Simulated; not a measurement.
# LiP2, before and after

A trial structure of LiP2 was built thus: sheets of the AlS2 type stacked in turn (P-3m1, No. 164) (elements of the layers in order: LiP2 (AlS2 type), LiP2 (AlS2 type)). A sheet's type names the database crystal that the layer was cut from.

start.xyz

```xyz
6
Lattice="3.8632 0.0000 0.0000 -1.9316 3.3456 0.0000 0.0000 0.0000 12.8260" Properties=species:S:1:pos:R:3 pbc="T T T"
Li    0.0000    0.0000    8.9942
Li    0.0000    0.0000    3.8318
P     1.9316    1.1152    7.9880
P     0.0000    0.0000   11.2510
P     0.0000    2.2304    4.8380
P     0.0000    0.0000    1.5750
```

Level of theory: DFT PBE+D3(BJ), scalar-relativistic, plane waves, PAW. Cutoff 420 eV, Gaussian smearing, Γ-centred meshes. Cell and atoms relax first on a coarse mesh and then on a finer one. In between, the cell is made exact in the group found at 0.06 Å. In metals the finer mesh still leaves noise of several meV/atom or more. The steps can't lower the symmetry of their start. No spin polarisation.

end.xyz

```xyz
6
Lattice="3.1068 0.0000 0.0000 -1.5534 2.6906 0.0000 0.0000 0.0000 11.6664" Properties=species:S:1:pos:R:3 pbc="T T T"
Li    0.0000    0.0000    8.3291
Li    0.0000    0.0000    3.3373
P     1.5534    0.8969    6.5139
P     0.0000    0.0000   10.6520
P     0.0000    1.7937    5.1525
P     0.0000    0.0000    1.0144
```

The symmetry stays P-3m1 (No. 164). The volume per atom shrinks by 41.2 %, from 27.6 to 16.3 Å³. The shortest distance goes from 2.26 Å (Li–P) to 2.03 Å (P–P). The ratio c/a of the conventional cell changes by a factor of 1.13. The energy falls by about 1.5 eV/atom (the start's value is from the coarse mesh).

| Item | Value |
| --- | --- |
| Volume per atom | 16.25 Å³ |
| Density | 2.35 g/cm³ |
| Formation energy | +0.03 eV/atom |
| Gap on the 15×15×4 mesh of the 6-atom cell | 0 eV (a metal) |

The zero of energy is the elements' standard structures at the same level; no fitted shifts are applied. The references include black phosphorus. A positive value: parting into the elements would lower its energy.

The last run used Gaussian smearing of 0.10 eV. The k mesh leaves some 4 meV/atom of noise in the energy of each metallic cell. Symmetry constrained the relaxation, so the result can be a saddle point. In all, the 3 runs took 2.1 min on 1 thread of Arm Neoverse V1, with other jobs on the host.
